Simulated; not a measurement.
Computed with DFT PBE, scalar-relativistic, plane waves, PAW. All cells share a 420 eV cutoff and Γ-centred k meshes spaced at most about 0.3 Å⁻¹ (2π included). No spin polarisation in the final relaxations.

All energies are static (0 K, no zero-point motion).

Two forms of Sc₂AlN₃ were relaxed alike.

A.

```yaml
crystal:
  lattice:
    - [-1.54114, 2.22946, 4.61338]
    - [1.54114, -2.22946, 4.61338]
    - [1.54114, 2.22946, -4.61338]
  atoms:
    - { symbol: Sc, position: [0.16619, 0.16619, 0.00000] }
    - { symbol: Sc, position: [0.83381, 0.83381, 0.00000] }
    - { symbol: Al, position: [0.50000, 0.50000, 0.00000] }
    - { symbol: N, position: [0.00000, 0.50000, 0.50000] }
    - { symbol: N, position: [0.65564, 0.15564, 0.50000] }
    - { symbol: N, position: [0.34436, 0.84436, 0.50000] }
```

B.

```yaml
crystal:
  lattice:
    - [-1.56241, 1.56241, 6.53337]
    - [1.56241, -1.56241, 6.53337]
    - [1.56241, 1.56241, -6.53337]
  atoms:
    - { symbol: Sc, position: [0.83758, 0.83758, 0.00000] }
    - { symbol: Sc, position: [0.16242, 0.16242, 0.00000] }
    - { symbol: Al, position: [0.50000, 0.50000, 0.00000] }
    - { symbol: N, position: [0.65922, 0.65922, 0.00000] }
    - { symbol: N, position: [0.00000, 0.00000, 0.00000] }
    - { symbol: N, position: [0.34078, 0.34078, 0.00000] }
```

Problem. Which would you expect to be lower, and how large is the difference?

Solution. A is lower, by 11 meV/atom. A has Sc and Al ordered on rock salt sites, space group Immm (No. 71), 10.6 Å³/atom and a gap of 0.53 eV on its mesh; B has Sc and Al ordered on rock salt sites, space group I4/mmm (No. 139), 10.6 Å³/atom and a gap of 0.31 eV. In A, around Sc lie 6 N at 2.17–2.25 Å, 7 Sc at 3.07–3.12 Å and 5 Al at 3.08–3.11 Å; Al has 6 N at 2.11–2.23 Å, 10 Sc at 3.08–3.11 Å and 2 Al at 3.08 Å; N on a site of symmetry mmm is surrounded by 4 Sc at 2.17 Å and 2 Al at 2.23 Å; 1 more site not described. In B, Sc has 6 N at 2.12–2.33 Å, 4 Al at 3.06 Å and 8 Sc at 3.12–3.18 Å; around Al lie 2 N at 2.08 Å, 4 N at 2.21 Å and 8 Sc at 3.06 Å; N on a site of symmetry 4mm is surrounded by 1 Al at 2.08 Å and 5 Sc at 2.21–2.33 Å; 1 more site not described. Both come from invented guesses. A third cell relaxed alike, in P-3m1, lies 36 meV/atom below the lower of the two.

Kohn–Sham gaps at this level usually fall short of measured ones. With atoms moved at random, Immm came back. Other cells relaxed within their symmetry can be saddle points.

Run times: 3 of the runs behind this (PBE cell relaxation; inputs of 6 atoms) needed 15 to 63 s of wall time each, on one thread of AMD EPYC 9R45 (Zen 5). Launch command: `dft run input.yaml --threads 1 --pin off --max-ram 2560MiB --backend cpu --events-out ev --progress --plain --runs-dir out`. The hosts were shared, so the times are rough. The program was a development build.
